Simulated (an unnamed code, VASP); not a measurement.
**One calculation of TiCo, two programs**

Contents of INCAR:

```
ALGO = Normal
EDIFF = 1E-6
ENCUT = 520
GGA = PE
ISIF = 2
ISMEAR = -1
LASPH = T
LCHARG = T
LELF = T
LREAL = F
LVHAR = T
LWAVE = F
NBANDS = 18
NELM = 60
PREC = Accurate
SIGMA = 0.1229
```

The input KPOINTS:

```
k-points
0
Gamma
  11 11 11
```

Contents of POSCAR:

```
TiCo
1.0
    2.9178910000      0.0000000000      0.0000000000
    0.0000000000      2.9178910000      0.0000000000
    0.0000000000      0.0000000000      2.9178910000
Ti Co
1 1
Direct
    0.5000000000      0.5000000000      0.5000000000
    0.0000000000      0.0000000000      0.0000000000
```

Input for the unnamed code:

```yaml
crystal:
  lattice:
    - [2.917891, 0.0, 0.0]
    - [0.0, 2.917891, 0.0]
    - [0.0, 0.0, 2.917891]
  atoms:
    - { symbol: Ti, position: [0.5, 0.5, 0.5] }
    - { symbol: Co, position: [0.0, 0.0, 0.0] }
  symmetry: { tolerance: 0.0003 }
kpoints:
  mp_grid: { grid: [11, 11, 11], shift: [0, 0, 0] }
  band_path:
    path:
      - [0.0, 0.0, 0.0]
      - [0.0, 0.5, 0.0]
      - [0.5, 0.5, 0.0]
      - [0.0, 0.0, 0.0]
      - [0.5, 0.5, 0.5]
      - [0.0, 0.5, 0.0]
      - [0.5, 0.5, 0.5]
      - [0.5, 0.5, 0.0]
    npoints: 8
magnetization:
  spin_polarized: false
scf:
  occupations: { method: fermi_dirac, width: 0.1229 }
  lower_state_search: "off"
  max_iter: 200
hamiltonian:
  pseudopotentials: { kind: paw }
  xc: pbe
basis:
  ecutwfc: 420
  fft_grid_basis: typed
output:
  forces: true
  stress: true
  eigenvalues: true
  bader: true
  populations: true
  elf: true
  write_potential: true
  volumetric_format: npy
  dos:
    e_range: [-12, 8]
    de: 0.05
    projected: { site_lists: { Co: [Co], Ti: [Ti] } }
checkpoint:
  read: saved_state
```

Alike in both runs: task single point; functional PBE; k mesh 11 × 11 × 11; occupations fermi-dirac, width 0.1229 eV; no spin polarisation.

|  | VASP | unnamed code |
| --- | --- | --- |
| version | VASP 6.6.1 | unnamed code |
| potentials or method | VASP PAW PBE potentials, release 64 (Ti_sv, Co) | PAW plane waves |
| plane-wave cutoff (eV) | 520 | 420 |
| valence electrons in the cell | 21 | 29 |

```csv
,VASP,unnamed code,unnamed code less VASP
pressure (GPa),10.7,11.4,+0.63
```

The two sets of potentials don't hold the same shells in valence.

Spin polarisation is off, so any magnetic state and its effect on volume and gap are missing.
